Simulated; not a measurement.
Ti4AlN3 under strain: Electrostatic potentials at the Ti nuclei

Cell: a structure deposited in the COD, relaxed with PBE at fixed cell and then changed (z stretched by 3 %, ions relaxed).

```xyz
16
Lattice="2.9910 0.0000 0.0000 -1.4955 2.5903 0.0000 0.0000 0.0000 24.0979" Properties=species:S:1:pos:R:3 pbc="T T T"
Ti    0.0000    0.0000    3.6821
Ti    0.0000    0.0000   15.7310
Ti    0.0000    0.0000    8.3668
Ti    0.0000    0.0000   20.4158
Ti    0.0000    1.7269    1.2852
Ti    1.4955    0.8634   13.3341
Ti    0.0000    1.7269   10.7638
Ti    1.4955    0.8634   22.8127
Al    0.0000    1.7269    6.0245
Al    1.4955    0.8634   18.0734
N     0.0000    0.0000    0.0000
N     0.0000    0.0000   12.0489
N     1.4955    0.8634    2.5225
N     0.0000    1.7269   14.5714
N     1.4955    0.8634    9.5265
N     0.0000    1.7269   21.5754
```

Atoms are numbered from 1 in the order listed; like atoms form one site, named after its first atom.

The numbers come from a DFT calculation (PBE, plane waves and PAW, scalar-relativistic, 420 eV cutoff, Γ-centred 14×14×2 k-points, Fermi–Dirac smearing 0.05 eV).

The potential at a nucleus is that of all electrons and the other nuclei. A higher potential binds the core electrons more strongly, so differences between sites of one element are the initial-state part of core-level shifts.

Task: Rank the Ti sites by the potential at the nucleus, lowest first, and give each against the lowest.
A. atom 5: 6 N at 2.12–2.15 Å
B. atom 1: 3 N at 2.08 Å

Result: B (0.00 V), A (0.63 V).

Time and hardware: the run behind this (16 atoms in its input) needed 43 s of wall time on 4 threads of Intel Xeon Platinum 8259CL (Skylake/Cascade Lake), with a peak memory of 1.1 GiB. The command was `dft run input.yaml --threads 4 --pin off --max-ram 8192MiB --backend cpu --events-out ev --progress --plain --runs-dir out`. The host was shared with other jobs. The program was a development build.
